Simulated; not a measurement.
## Two states of Mn$_{3}$GeN

```
Ge Mn N
1.0
     3.88407    0.00000    0.00000
     0.00000    3.88407    0.00000
     0.00000    0.00000    3.88407
Ge Mn N
1 3 1
Cartesian
  0.0000 0.0000 0.0000
  0.0000 1.9420 1.9420
  1.9420 0.0000 1.9420
  1.9420 1.9420 0.0000
  1.9420 1.9420 1.9420
```

The numbers come from plane-wave PAW DFT: HSE06, 420 eV, 5×5×5 Γ-centred k points, fermi-dirac occupations (width 0.1 eV). Nothing was relaxed.

State A: Mn2 down, Mn3 up, Mn4 up (collinear spin). State B: Mn2 up, Mn3 up, Mn4 up (collinear spin).

Q: Compare the two self-consistent states.

A: State A is lower by 166.6 meV an atom at zero smearing; in free energy at this smearing B lies +163.3 meV an atom from A.

| state | free energy (meV/atom) | largest moment in a small sphere (μB) | net moment (μB/cell) | gap on mesh (eV) | pressure (GPa) | largest force (eV/Å) |
| --- | --- | --- | --- | --- | --- | --- |
| A | 0.0 | 3.32 | 3.66 | metal | 22.4 | 0.00 |
| B | 163.3 | 3.23 | 11.04 | metal | 22.9 | 0.00 |

Origin: a known structure type with other elements, at an estimated volume, so it need not be a known compound. Caveats: the k mesh is coarse if the cell is a metal; atoms or cell far from equilibrium; the exchange threshold is loose for a stress; the SCF threshold is loose for a stress.

Timing: of two timed runs behind this (inputs of 5 atoms), the shorter needed 2.2 min of wall time and the longer 2.8 min, on 2 threads (processor not recorded). The program was a development build.
